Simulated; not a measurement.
# How far is PAW off for SbAs?

```
As Sb
1.0
     4.93672    0.00000    0.00000
    -2.46836    4.27533    0.00000
     0.00000    0.00000    6.21996
As Sb
2 2
Cartesian
  0.0000 2.8502 -0.1804
  2.4684 1.4251 2.9296
  0.0000 2.8502 2.5191
  2.4684 1.4251 5.6291
```

Atom numbers follow the list: As1, As2, Sb3, Sb4.

The cell was built from the wurtzite type and relaxed in the same program, and has space group P6_3mc; it needn't be a known or the stable phase.

Spin–orbit coupling is left out, though it moves levels of the heavy atoms by tenths of an eV or more.

Methods: DFT, PBE, PAW with the program's default frozen-core files, scalar-relativistic; DFT, PBE, all-electron LAPW, scalar-relativistic.

For PAW: a Γ-centred 9×9×5 k mesh, Fermi–Dirac smearing of 0.03 eV, cutoff 420 eV, no spin polarisation. LAPW targets a basis error of 1 meV/atom. The runs share mesh, smearing and spin set-up. Plane-wave (PAW) pressures include the program's estimate of the Pulay term.

Stress and pressure are positive in compression.

Levels count from the Fermi level.

PAW results:

```json
{"quantity": "pressure (GPa)", "PAW": "0.02"}
{"quantity": "highest filled level at A (eV)", "PAW": "-2.308"}
{"quantity": "lowest empty level at A (eV)", "PAW": "0.772"}
{"quantity": "highest filled level at K (eV)", "PAW": "-0.270"}
{"quantity": "lowest empty level at K (eV)", "PAW": "1.456"}
{"quantity": "highest filled level at M (eV)", "PAW": "-0.765"}
{"quantity": "lowest empty level at M (eV)", "PAW": "1.645"}
```

Task: What does all-electron LAPW give for the same quantities?

Result: 
```
                      quantity    LAPW
                pressure (GPa)    0.03
highest filled level at A (eV)  -2.309
  lowest empty level at A (eV)   0.772
highest filled level at K (eV)  -0.270
  lowest empty level at K (eV)   1.457
highest filled level at M (eV)  -0.764
  lowest empty level at M (eV)   1.645
```

Cost: of two timed runs behind this (inputs of 4 atoms), the shorter took 67 s of wall time and the longer 2 min, on one thread (processor not recorded). Launch command: `dft run input.yaml --threads 1 --pin off --max-ram 3072MiB --backend cpu --events-out ev --progress --plain --runs-dir out`. The program was a development build.
